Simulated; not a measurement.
Tl2Pt single point

Input file of the program:

```yaml
crystal:
  lattice:
    - [-0.008643, 0.087762, 5.560443]
    - [3.520312, -3.574285, 2.71773]
    - [3.588378, 3.633708, -2.728935]
  atoms:
    - { symbol: Pt, position: [0.226318, 0.065979, 0.945294] }
    - { symbol: Pt, position: [0.749175, 0.978857, 0.039733] }
    - { symbol: Tl, position: [0.6911, 0.506205, 0.819645] }
    - { symbol: Tl, position: [0.126532, 0.126849, 0.445156] }
    - { symbol: Tl, position: [0.359132, 0.468225, 0.226871] }
    - { symbol: Tl, position: [0.875198, 0.861731, 0.554263] }
kpoints:
  mp_grid: { grid: [4, 4, 4], shift: [0.0, 0.5, 0.5] }
magnetization:
  spin_polarized: false
scf:
  occupations: { method: cold, width: 0.0831 }
  lower_state_search: "off"
  max_iter: 200
hamiltonian:
  pseudopotentials: { kind: paw }
  xc: r2scan
basis:
  ecutwfc: 500
  fft_grid_basis: typed
output:
  forces: true
  stress: true
  eigenvalues: true
  populations: true
  elf: true
  write_potential: true
  volumetric_format: npy
  dos:
    e_range: [-12, 8]
    de: 0.05
    projected: { site_lists: { Pt: [Pt], Tl: [Tl] } }
checkpoint:
  read: saved_state
```

The run starts from an earlier solution of this cell. 

Parts of the output:

```
Pseudopotentials: kind: paw
Pseudopotential: Pt, paw, valence charge 18, recommended cutoff 500 eV (meta_gga), Pt.paw
Pseudopotential: Tl, paw, valence charge 13, recommended cutoff 500 eV (meta_gga), Tl.paw
Functional definition: r2SCAN
  exchange = r2scan_x(k0 = k0, k1 = k1, a1 = a1)
  correlation = r2scan_c
Crystal: 6 atoms, lattice volume = 144.146 Å³
Basis set: ecut = 500 eV, 3665 PW (Γ), exchange–correlation on 180×180×180 points (64 copies of the dense FFT grid, shifted against one another)
Bands: 53, of which v1, the nominal top of the filled ones, is band 44 counted from 1 (43 counted from 0)
Symmetry: 1 space group operations
Space group: P1 (ITA 1), of the structure as read, at distance tolerance 5.2e-5 Å
k-points: 32 of 64 (time reversal used)
Initial density: read from a saved state, or passed on in memory by an earlier SCF of this step, an earlier step, the calling program or the single point that the run made first
Functional: x = r2scan, c = r2scan; τ floored in thin density (d = 2e-4 eV/Å³)
SCF iter   1: F=—  Δρ=8.82e-4  dr2=4.01e-4  dr2_τ=1.20e-3
SCF iter   2: F=—  S|Δr|=    0.00e0  Δρ=4.84e-4  dr2=2.09e-4  dr2_τ=5.25e-5
SCF iter   3: F=—  S|Δr|=    0.00e0  Δρ=1.48e-4  dr2=4.30e-5  dr2_τ=7.60e-6
SCF iter   4: F=—  S|Δr|=    0.00e0  Δρ=5.78e-5  dr2=5.52e-6  dr2_τ=6.58e-7
SCF iter   5: F=—  S|Δr|=    0.00e0  Δρ=1.65e-5  dr2=6.15e-7  dr2_τ=4.51e-8
SCF iter   6: F=—  S|Δr|=    0.00e0  Δρ=8.10e-6  dr2=1.56e-7  dr2_τ=1.94e-8
SCF iter   7: F=-70907.1943 eV  S|Δr|=    0.00e0  Δρ=4.53e-6  dr2=4.95e-8  dr2_τ=6.30e-9
Free energy (F): -70907.1943 eV
Harris-Foulkes:  -70907.1943 eV  (|F-HF|=1.97e-8)
Internal energy: -70907.1963 eV  (E = F + TS)
E sigma→0 (E₀):  -70907.1950 eV
Entropy (-TS):   0.0019 eV (0.321 meV/atom)
Fermi energy:    12.8165 eV
Step filling:    the computed levels leave a gap of 0.0092 eV = 0.1 smearing widths at the electron count; against every level under it full and every level over it empty, smearing changes F+E_penalty+E_count by +0.383 meV and its σ→0 estimate by -0.258 meV
--- Per-component energies (eV) ---
  E_band       = -514.3816
  E_kinetic    = 2628.8539
  E_local      = -8505.8263  (includes V_loc(G=0)·N_el)
  E_nonlocal   = 1676.7153
  E_hartree    = 3312.9601
  E_xc         = -1374.3949
  E_vxc        = -1302.3246  (∫ρ·V_xc dr)
  E_paw        = -59736.8601  (= ΣΔE_a)
  E_vpaw       = -1729.2726  (= ΣTr[D̂ρ^β])
  E_aug_tail   = 0.0004  (compensation charges beyond the density's cutoff)
  E_vtau       = 91.5540  (kinetic-family band-sum trace: ∫τ·v_τ [+ j·A + Jᵃ·Aᵃ] dr)
  E_ewald      = -8912.3408
  E_core_change = 3.6961  (= ΣΔE_core)
  E_smearing   = 0.0019  (= −TS)
--- Forces (eV/Å), atoms counted from 1 ---
  atom   1  Pt     0.0462     0.6915    -1.6053
  atom   2  Pt    -0.8571    -0.2892     1.4568
  atom   3  Tl     0.3072    -0.1315    -0.6226
  atom   4  Tl     1.0511    -0.6238     2.4057
  atom   5  Tl     0.7058    -0.5647     0.3966
  atom   6  Tl    -1.2532     0.9177    -2.0312
--- Stress (GPa, compression-positive) ---
        5.1169       0.3133       4.3759
        0.3133       2.5103       0.8350
        4.3759       0.8350       8.3205
  P = ⅓ Tr σ = 5.3159 GPa (53.159 kbar)
--- Löwdin populations: 6 sites ---
  site symbol       q [e]
     0     Pt     17.7513
     1     Pt     17.7650
     2     Tl     13.0719
     3     Tl     13.0660
     4     Tl     13.0654
     5     Tl     13.0575
  spilling = 0.0025 (of n_electrons = 88.0000)
```

Origin: a cell with some sites substituted, so it need not be a known compound. Caveats: the k mesh is coarse if the cell is a metal; atoms or cell far from equilibrium.

Cost: the run behind this (6 atoms in its input) took 37 s of wall time on 2 threads (processor not recorded). The program was a development build.
